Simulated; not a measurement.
# ZnS: a single-point run

Aim: a sound single-point run of ZnS. The structure is shown as the input types it. The cell is built on a prototype (NiAs type) and needn't be the phase found in nature.

Method: density functional or hybrid calculation with the settings of its input, plane waves (as first typed).

### 1 The structure to begin with

It takes space group P6_3/mmc (No. 194, hexagonal). The conventional cell has a = 3.590 Å, b = 3.590 Å, c = 5.880 Å, α = 90.00°, β = 90.00°, γ = 120.00°. Around Zn (site symmetry -3m) lie 6 S at 2.54 Å. S (site symmetry -6m2) has 6 Zn at 2.54 Å in its first shell of neighbours.

Structure file:

```xyz
4
Lattice="3.5896 0.0000 0.0000 -1.7948 3.1087 0.0000 0.0000 0.0000 5.8800" Properties=species:S:1:pos:R:3 pbc="T T T"
Zn    0.0000    0.0000    0.0000
Zn    0.0000    0.0000    2.9400
S     0.0000    2.0725    1.4700
S     1.7948    1.0362    4.4100
```

### 2 Input and run

File input.yaml:

```yaml
crystal:
  lattice:
    - [3.5895904813, 0.0, 0.0]
    - [-1.7947952406, 3.108676546, 0.0]
    - [0.0, 0.0, 5.879997321]
  atoms:
    - { symbol: Zn, position: [0.0, 0.0, 0.0] }
    - { symbol: Zn, position: [0.0, 0.0, 0.5] }
    - { symbol: S, position: [0.3333333333, 0.6666666667, 0.25] }
    - { symbol: S, position: [0.6666666667, 0.3333333333, 0.75] }
kpoints:
  mp_grid: { grid: [6, 6, 4] }
hamiltonian:
  xc: pbe
scf:
  occupations: { method: fixed }
  n_extra_bands: 5
  max_iter: 59
output:
  forces: true
  stress: true
  eigenvalues: true
basis:
  ecutrho_ratio: 1
```

Launch:

```console
> dft run input.yaml --threads 4 --pin off --max-ram 3686MiB --backend cpu --events-out ev --progress --plain --runs-dir out
```

What happens when this is run?

The run converged and reported no error, with warnings (cutoff below recommended). It gives a pressure of 25 GPa, which is large; a structure far from rest gives such values too, whatever the setting.

In the input, basis.ecutrho_ratio is 1. The density cutoff must be at least four times the energy cutoff of the waves.

To check: delete basis.ecutrho_ratio (the default then holds).

Time and hardware: of two timed runs behind this (inputs of 4 atoms), the shorter took 1.1 s of wall time and the longer 1.4 s, on 4 threads of Arm Neoverse N1. For example: PBE single point, 1.1 s. The hosts were shared, and the program was a development build.
